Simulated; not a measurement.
## Energy ranking of SnGe2Se3 structures

Level of theory: DFT PBE, scalar-relativistic, plane waves, PAW. All cells share a 420 eV cutoff and Γ-centred k meshes spaced at most about 0.3 Å⁻¹ (2π included). No spin polarisation.

Energies over the elements count from the elements' standard structures at the same level, with no fitted energy shifts. The references include grey tin.

These are static total energies at zero pressure. The comparison covers the computed candidates alone. No dispersion correction is applied, so the spacing and binding between layers, chains or molecules are poorly described (P2_1/m, Cmcm at 25.4 Å³/atom, Cmcm at 26.0 Å³/atom), and this can change margins and order among such cells. Kohn–Sham gaps at this level usually fall short of measured ones. The reference form of Se is held partly by dispersion forces, which this level lacks.

Invented guesses were relaxed alike, and ends that match in structure were merged. ΔE counts from the first row. Coordination counts Se atoms around Ge and Sn (those within 1.25 times the shortest such distance or 1.15 times the sum of covalent radii, 1.27 where that leaves under three; a plus sign parts nearer from farther groups; the shortest distance is added where it exceeds 1.18 times the sum of covalent radii). The ends were matched against large subsets of the Crystallography Open Database and the Materials Project, so a missing match doesn't prove that a structure is unreported.

```
#                                        reached from  type and space group  atoms  Å³/atom           coordination  ΔE (meV/atom)  gap on mesh (eV)  in databases
1  a relaxed cell, shaken at random and relaxed again            Cm (No. 8)      6     25.3         Sn 3+3, Ge 3+3              0              0.29      no match
2                Sn and Ge ordered on rock salt sites       P-3m1 (No. 164)      6     24.3  Sn 6, Ge 6 from 2.9 Å             12              0.20      no match
3                     Ge/Sn ordered on a cell of SnSe       P2_1/m (No. 11)     12     25.5         Sn 1+4, Ge 1+4             18              0.51      no match
4                     Ge/Sn ordered on a cell of SnSe         Cmcm (No. 63)     12     25.4         Sn 1+4, Ge 1+4             19              0.33      no match
5                     Ge/Sn ordered on a cell of SnSe         Cmcm (No. 63)     12     26.0         Sn 1+4, Ge 1+4             21              0.57      no match
6                Sn and Ge ordered on rock salt sites      I4/mmm (No. 139)      6     24.6             Sn 6, Ge 6             25              0.14      no match
```

The lowest: Space group Cm (No. 8), monoclinic, a = 7.415 Å, b = 4.070 Å, c = 10.049 Å, β = 91.8°. Around Sn lie 3 Se at 2.87–2.89 Å and 3 Se at 3.17–3.19 Å; Ge on its first site has 3 Se at 2.66–2.70 Å and 3 Se at 3.11–3.18 Å; Ge on its second site is surrounded by 3 Se at 2.66–2.70 Å and 3 Se at 3.12–3.16 Å; Se on its first site is surrounded by 3 Ge at 2.66–2.70 Å and 3 Ge at 3.11–3.16 Å; Se on its second site has 1 Ge at 2.66 Å, 2 Sn at 2.87 Å, 2 Ge at 3.12 Å and 1 Sn at 3.17 Å; 1 more site not described. Its energy over the elements is −0.290 eV/atom. Whether it is stable depends on the other phases of the system, which aren't compared here. An observed structure of this formula, if there is one, may be missing.

```cif
data_structure
_symmetry_space_group_name_H-M 'P 1'
_symmetry_Int_Tables_number 1
_cell_length_a 4.2292
_cell_length_b 4.2292
_cell_length_c 10.0486
_cell_angle_alpha 91.609
_cell_angle_beta 91.609
_cell_angle_gamma 57.530
_cell_volume 151.56
loop_
_atom_site_label
_atom_site_type_symbol
_atom_site_fract_x
_atom_site_fract_y
_atom_site_fract_z
_atom_site_occupancy
Sn1 Sn 0.99010 0.99010 0.00449 1
Ge1 Ge 0.30635 0.30635 0.66320 1
Ge2 Ge 0.64034 0.64034 0.34561 1
Se1 Se 0.02167 0.02167 0.49556 1
Se2 Se 0.35601 0.35601 0.17669 1
Se3 Se 0.68971 0.68971 0.81445 1
```

The second: Space group P-3m1 (No. 164), trigonal, a = 4.092 Å, c = 10.072 Å. Sn is surrounded by 6 Se at 3.00 Å; around Ge lie 6 Se at 2.85 Å; Se on a site of symmetry -3m has 6 Ge at 2.85 Å; Se on a site of symmetry 3m has 3 Ge at 2.85 Å and 3 Sn at 3.00 Å. Counting Se atoms around Ge and Sn, the first has Sn 3+3, Ge 3+3 and the second has Sn 6, Ge 6 from 2.9 Å. The first is the arrangement of the second in a distorted form. Shaken at random and relaxed again, row 2 falls into row 1, 12 meV/atom lower, so it is a saddle point or a shallow minimum. Cells without such a test can be saddle points. Some types were kept out of the candidates beforehand, so the set may lack a known form.
